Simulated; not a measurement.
# Formation energy of ThAs2 in the fluorite structure

Level of theory: DFT, LDA, scalar-relativistic, no spin polarisation; plane waves to 420 eV with PAW datasets, Γ-centred 8×8×8 mesh, 0.05 eV Gaussian smearing. The datasets are the program's generated set soft_2.

This is a trial structure; measured cells of the compound in the Crystallography Open Database are in space group P4/nmm.

The structure is cubic, space group Fm-3m (No. 225). Conventional cell: a = 6.800 Å, b = 6.800 Å, c = 6.800 Å, α = 90.00°, β = 90.00°, γ = 90.00°. Th (site symmetry m-3m) is surrounded by 8 As at 2.94 Å. As (site symmetry -43m) has 4 Th at 2.94 Å as nearest neighbours. (Neighbours are counted to 15 % beyond the shortest distance.)

The elements were computed in their standard states with the same datasets, cutoff and functional (metals past bismuth relaxed, though not below 94.5 % of their measured volumes, the rest of the way estimated from pressure and bulk modulus). Absolute energies hang on the potentials; compare differences alone.

Energy of the relaxed cell (3 atoms, smearing extrapolated to zero): -22421.391 eV. Elements, in eV/atom: Th -12872.385, As -4773.672.

Question: What is the formation energy?

Answer: [-22421.391 − (1 × -12872.385 + 2 × -4773.672)] / 3 = -0.55 eV/atom, or -53 kJ per mole of atoms.

The value is for 0 K, without zero-point energy. A negative value shows stability against the elements alone, not against other compounds or structures.

A formal count (Th⁴⁺, As³⁻) falls 2 electrons a formula unit short of closing the anions' shells, so the anion bands keep holes, which fits the metal found.

Scalar-relativistic only: spin–orbit splittings of the heavy atoms' levels are missing.

Time and hardware: 5 of the runs behind this (LDA single point; inputs of 3 atoms) took 2.2 to 9.1 s of wall time each (median 2.4 s), on 4 threads of Arm Neoverse N1. Launch command: `dft run input.yaml --threads 4 --pin off --max-ram 4096MiB --backend cpu --events-out ev --progress --plain --runs-dir out`. The hosts were shared with other jobs. The program was a development build.
